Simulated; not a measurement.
input.yaml

```yaml
crystal:
  lattice:
    - [2.5962476619, 0.0, 0.0]
    - [-1.298123831, 2.2484164297, 0.0]
    - [0.0, 0.0, 4.6412236852]
  atoms:
    - { symbol: V, position: [0.3333333333, 0.6666666667, 0.25] }
    - { symbol: V, position: [0.6666666667, 0.3333333333, 0.75] }
hamiltonian:
  xc: revpbe
  pseudopotentials:
    kind: paw
    paw:
      V: "pseudopotentials/V.paw"
basis:
  ecutwfc: 420
  fft_grid_basis: typed
kpoints:
  mp_grid: { grid: [15, 15, 8], shift: [0, 0, 0] }
magnetization:
  spin_polarized: false
scf:
  occupations: { method: fermi_dirac, width: 0.1 }
  lower_state_search: "off"
output:
  stress: true
  write_density: true
  write_potential: true
  elf: true
  volumetric_format: npy
```

Terminal output

```
Engine: dft, aarch64-unknown-linux-gnu
Pseudopotentials: kind: paw
Pseudopotential: V, paw, valence charge 13, recommended cutoff 420 eV (normal) 
Functional definition: revPBE
  parameter kappa = 1.245
  parameter beta = 0.06672455060314922
  exchange = pbe_x(kappa = kappa, mu = beta*pi^2/3)
  correlation = pbe_c(beta = beta)
Crystal: 2 atoms, lattice volume = 27.093 Å³
Basis set: ecut = 420 eV, 549 PW (Γ)
Bands: 17, of which v1, the nominal top of the filled ones, is band 13 counted from 1 (12 counted from 0)
Symmetry: 24 space group operations
Space group: P63/mmc (ITA 194), of the structure as read, at distance tolerance 3.0e-5 Å
k-points: 135 of 1800
Non-local potential: V, projectors of the file, l = 0: 3, l = 1: 2, l = 2: 3, l = 3: 1
PAW form: soft (Blöchl's): semilocal exchange-correlation on the pseudo side does not see the compensation charge
PAW frozen core: V, regenerated for the run's functional, and the local potential with it (the file was generated under x = pbe(κ = 0.804, μ = 0.2195149727645171), c = pbe(β = 0.06672455060314922))
PAW one-centre angular grid: V, 590 points (default); XC on 64 Gauss nodes
Initial density: superposition of atomic densities (neutral atoms: chi_scale 0, normalization atom), corrected by the library's trained network
Initial wavefunctions: pseudopotential atomic-orbital guess
Functional: x = revpbe(κ = 1.245, μ = 0.2195149727645171), c = pbe(β = 0.06672455060314922)
SCF iter   1: F=—  HF=-5830.660081 eV  |F-HF|=—  |Δ(HF+E_count)|=         —  Δρ=5.80e-3  dr2=6.61e-3  ethr=1.77e-3  ⟨swp⟩=3.9  Hψ=8355  notcnv=0
SCF iter   2: F=—  HF=-5830.658917 eV  |F-HF|=—  |Δ(HF+E_count)|=   1.16e-3  Δρ=2.60e-3  dr2=1.40e-3  ethr=2.54e-5  ⟨swp⟩=1.1  Hψ=3396  notcnv=0
SCF iter   3: F=—  HF=-5830.658605 eV  |F-HF|=—  |Δ(HF+E_count)|=   3.12e-4  Δρ=3.55e-4  dr2=1.46e-5  ethr=5.40e-6  ⟨swp⟩=2.0  Hψ=2940  notcnv=0
SCF iter   4: F=—  HF=-5830.658603 eV  |F-HF|=—  |Δ(HF+E_count)|=   2.21e-6  Δρ=6.95e-5  dr2=6.65e-7  ethr=5.60e-8  ⟨swp⟩=2.5  Hψ=4283  notcnv=0
SCF iter   5: F=—  HF=-5830.658604 eV  |F-HF|=—  |Δ(HF+E_count)|=   5.55e-7  Δρ=3.17e-5  dr2=1.79e-7  ethr=2.56e-9  ⟨swp⟩=2.0  Hψ=3966  notcnv=0
SCF iter   6: F=-5830.658604 eV  HF=-5830.658604 eV  |F-HF|=6.47e-9  |Δ(HF+E_count)|=   2.55e-8  Δρ=6.83e-6  dr2=9.25e-9  ethr=3.85e-10  ⟨swp⟩=7.0  Hψ=13181  notcnv=0
SCF 1 converged in 6 iterations: F = -5830.658604 eV  dr2 = 9.25e-9
SCF converged after 6 iterations
Free energy (F): -5830.658604 eV
Harris-Foulkes:  -5830.658604 eV  (|F-HF|=6.47e-9)
Internal energy: -5830.544913 eV  (E = F + TS)
E sigma→0 (E₀):  -5830.601758 eV
Entropy (-TS):   -0.113691 eV (-56.845 meV/atom)
Fermi energy:    16.868094 eV
--- Per-component energies (eV) ---
  E_band       = -288.743289
  E_kinetic    = 673.421979
  E_local      = -1803.877792  (includes V_loc(G=0)·N_el)
  E_nonlocal   = -92.021177
  E_hartree    = 829.973308
  E_xc         = -261.266989
  E_vxc        = -330.831236  (∫ρ·V_xc dr)
  E_paw        = -2231.942708  (= ΣΔE_a)
  E_vpaw       = -395.376602  (= ΣTr[D̂ρ^β])
  E_aug_tail   = 0.000518  (compensation charges beyond the density's cutoff)
  E_ewald      = -2944.757385
  E_core_change = -0.074666  (= ΣΔE_core)
  E_smearing   = -0.113691  (= −TS)
  E_closure    = 0.000000  (closes the sum)
  Σ components = -5830.658604   (vs F -5830.658604, Δ=0.00e0)
--- Stress (GPa, compression-positive) ---
        7.308477       0.000000       0.000000
       -0.000000       7.308477       0.000000
        0.000000       0.000000       7.294206
  P = ⅓ Tr σ = 7.3037 GPa (73.037 kbar)
--- Band table (eV; the first three rows and the last of 135) ---
  k-point 0: bands = ["-47.2234", "-47.0987", "-21.3004", "-20.5890", "-20.4897", "-20.4897", "-20.4231", "-20.4231", "9.9292", "13.3750", "16.3546", "16.7580", "17.1820", "17.1820", "17.5273", "17.5273", "18.6882"]
  k-point 1: bands = ["-47.2187", "-47.1035", "-21.2742", "-20.6170", "-20.4872", "-20.4872", "-20.4256", "-20.4256", "10.0599", "13.3018", "16.3058", "16.5447", "17.1698", "17.1698", "17.4941", "17.4941", "18.7604"]
  k-point 2: bands = ["-47.2053", "-47.1171", "-21.1992", "-20.6964", "-20.4800", "-20.4800", "-20.4329", "-20.4329", "10.4400", "13.0276", "16.1334", "16.1743", "17.1523", "17.1523", "17.4086", "17.4086", "18.9480"]
  k-point 134: bands = ["-46.9723", "-46.9723", "-21.1558", "-21.1558", "-21.0652", "-21.0652", "-20.6985", "-20.6985", "15.1816", "15.1816", "15.2281", "15.2281", "16.2560", "16.2560", "17.8794", "17.8794", "19.8511"]
```

Timing: the revPBE equation of state behind this (2 atoms in its input) took 1.7 s of wall time on 2 threads of Arm Neoverse V2. The host was shared with other jobs. The program was a development build.
